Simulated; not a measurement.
# GaNi, a cell with some sites substituted

```
CELL_PARAMETERS angstrom
2.90593 -0.01522 0.02841
-0.01522 2.85560 0.08173
0.02841 0.08173 2.95635
ATOMIC_POSITIONS crystal
Ga 0.48951 0.48592 0.45669
Ni 0.98016 0.97592 0.99943
```

Method: RPBE, no spin polarisation; PAW, plane waves to 420 eV, 6×6×6 (shifted by 0, 0.5, 0 steps) mesh, fermi-dirac occupations (width 0.1 eV), atoms fixed.

Question: Is it stable against the elements?

Answer: -0.28 eV an atom against the elements' usual phases (free molecules for gases, crystals otherwise, with no correction for O₂ or N₂), so it is bound against them; other compounds may still compete. Relaxing would lower it.

Question: What do density and ELF say about some of the short contacts?

Answer: Ga–Ni at 2.34 Å: least valence density 0.41 e/Å³ and ELF 0.32 there. Both are smooth PAW fields, read partly inside the augmentation spheres.

Question: What does the stress say?

Answer: The pressure is 8.7 GPa (compression positive), so with the atoms held at these fractions the cell would first expand; the forces are large, so a full relaxation may end otherwise. The principal stresses 2.5, 7.5, 16.1 GPa differ, so its shape would change too.

Question: Is there a gap?

Answer: It is a metal, with about 1.2 states/eV a cell as the mean within 0.25 eV of the Fermi level, mostly Ni d (63 %) and Ga p (25 %).

Question: Give the Bader charges.

Answer: Bader charges in e: Ga +0.32, Ni -0.32. In the mean Ga gives up most and Ni takes most.

Origin: a cell with some sites substituted, so it need not be a known compound. Caveats: no spin polarisation, so a magnetic state may lie lower; the k mesh is coarse if the cell is a metal; forces of this functional can be a tenth off on these datasets.

Cost: the run behind this (2 atoms in its input) took 24 s of wall time on 2 threads (processor not recorded). Launch command: `dft run input.yaml --threads 2 --pin off --max-ram 2560MiB --backend cpu --events-out ev --progress --plain --runs-dir out`. The program was a development build.
